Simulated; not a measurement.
The system is VS2.

```
V S
1.0
    -1.73208    3.00005    5.58840
     3.46416    0.00000    5.58840
     1.73208    3.00005    0.00000
V S
2 4
Direct
  0.00000 0.00000 0.00000
  0.50000 0.50000 0.50000
  0.29267 0.95933 0.37400
  0.79267 0.45933 0.87400
  0.20733 0.54067 0.12600
  0.70733 0.04067 0.62600
```

The cell was built by a generator and isn't the measured one.

The cell isn't the ideal one: another cell of the same crystal, with 6 atoms.

Alike in all runs: program unnamed; functional PBE; potentials or basis built-in PAW; cutoff 420 eV (not typed: the program's choice for these potentials); k mesh 6 × 6 × 6; occupations fermi-dirac, width 0.05 eV; hubbard terms V d U = 3 eV.

Question: Only the start or the spin constraint differs. Which run ends lowest in energy?
A. collinear spin, antiferromagnetic start of up to 3.5 μB
B. collinear spin, ferromagnetic start of up to 3.5 μB
C. no spin polarisation

Answer: B.

```csv
start,free energy over the lowest (meV/atom),net moment (μB),site or absolute moments (μB),gap
no spin polarisation,241.3,-,-,none (metal or under the smearing width)
"collinear spin, ferromagnetic start of up to 3.5 μB",0.0,2.29,"V +1.38, +1.59; S -0.23, -0.22",none (metal or under the smearing width)
"collinear spin, antiferromagnetic start of up to 3.5 μB",15.4,0.00,"V +1.49, -1.49; S -0.04, +0.04",none (metal or under the smearing width)
```

The spin-polarised runs without a constraint all converged, yet they end up to 15 meV/atom apart: a converged run can sit in a state that isn't the lowest. Allowing spin polarisation gains 241 meV/atom. A still lower state may exist.

Caveats: the magnetic or orbital state may not be the lowest (some runs); U without spin polarisation on a metal has little footing (some runs).

Timing: 3 timed runs behind this (PBE+U single point; inputs of 6 atoms) needed 16 s to 20 min of wall time each, on 2 threads of Arm Neoverse V1. Launch command: `dft run input.yaml --threads 2 --pin off --max-ram 5632MiB --backend cpu --events-out ev --progress --plain --runs-dir out`. The hosts were shared, so the times are rough. The program was a development build.
